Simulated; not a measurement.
**AgI: the band gap up the ladder of functionals**

The task here is to estimate one member of a computed series from the others.

The runs shown are made with an electronic-structure code. PAW datasets, plane waves. No spin polarisation and no zero-point or thermal motion; the cell was built from a prototype and may be hypothetical.

### The cell

The cell was relaxed beforehand with r2SCAN.

The symmetry is Fm-3m (No. 225, cubic); conventional cell a = 6.125 Å, 28.72 Å³ an atom. Near Ag stand 6 I at 3.06 Å; near I stand 6 Ag at 3.06 Å.

Structure file:

```
Ag I
1.0
     0.00000    3.06255    3.06255
     3.06255    0.00000    3.06255
     3.06255    3.06255    0.00000
Ag I
1 1
Direct
  0.00000 0.00000 0.00000
  0.50000 0.50000 0.50000
```

Set-up of the first run:

The input, input.yaml:

```yaml
crystal:
  lattice:
    - [0.0, 3.0625533078, 3.0625533078]
    - [3.0625533078, 0.0, 3.0625533078]
    - [3.0625533078, 3.0625533078, 0.0]
  atoms:
    - { symbol: Ag, position: [0.0, 0.0, 0.0] }
    - { symbol: I, position: [0.5, 0.5, 0.5] }
kpoints:
  mp_grid: { grid: [8, 8, 8] }
  band_path:
    path:
      - [[0.0, 0.0, 0.0], [0.5, -3.327531977891e-35, 0.5], [0.625, 0.25, 0.625]]
      - [[0.375, 0.375, 0.75], [0.0, 0.0, 0.0], [0.5, 0.5, 0.5], [0.5, 0.25, 0.75], [0.5, -3.327531977891e-35, 0.5]]
    npoints: 10
hamiltonian:
  xc: pbe
scf:
  occupations: { method: fermi_dirac, width: 0.02 }
  n_extra_bands: 4
output:
  forces: true
  stress: true
  eigenvalues: true
```

The run is started by

```bash
$ dft run input.yaml --threads 2 --pin off --max-ram 2211MiB --backend cpu --events-out ev --progress --plain --runs-dir out
```

Steps of the session up to this table: Band structure with PBE; Single point with r2SCAN; HSE06 at the same geometry; Single point with PBE+SOC; PBE0; Single point with LDA; Single point with DDH-PBE0; Single point with HSE06+SOC; r2SCANh; Hartree-Fock at the same geometry.

One of the session's tables, all rows but one given; the rest of the session is left out.

| level | gap (eV) |
| --- | --- |
| PBE | 0.68 |
| r2SCAN | 1.19 |
| HSE06 | 1.82 |
| PBE+SOC | 0.44 |
| PBE0 | ? |
| LDA | 0.46 |
| DDH-PBE0 | 1.62 |
| HSE06+SOC | 1.53 |
| r2SCANh | 1.85 |
| Hartree-Fock | 8.56 |

Estimate the missing values for PBE0.

As computed: gap (eV): 2.49. In the column «gap (eV)» it lies between r2SCANh (1.85) and Hartree-Fock (8.56).

Meshes: PBE 8×8×8, r2SCAN 8×8×8, HSE06 6×6×6, PBE+SOC 8×8×8, PBE0 6×6×6, LDA 8×8×8, DDH-PBE0 6×6×6, HSE06+SOC 4×4×4, r2SCANh 6×6×6, Hartree-Fock 6×6×6

What this shows: The gap runs from 0.44 eV (PBE+SOC) to 8.56 eV (Hartree-Fock). PBE reaches 37 % of the HSE06 value, and r2SCAN 66 %. PBE0 lies 0.67 eV above HSE06, which differs from it by screening the long-range exchange.

To keep in mind: Warnings in the runs' records: stress scf threshold loose, stress exchange threshold loose.

Timing: 10 timed runs behind this (inputs of 2 atoms) took 2.4 s to 4.4 min of wall time each (median 2.6 min), on 2 threads of Arm Neoverse N1. Among them: LDA single point, 2.4 s; PBE band structure, 3.3 s; r2SCAN single point, 6.4 s; PBE0 single point, 2.6 min; HSE06 single point, 2.6 min; r2SCANh single point, 3.5 min. Each time covers all that its run computed. The hosts were shared, so the times are rough. The program was a development build.
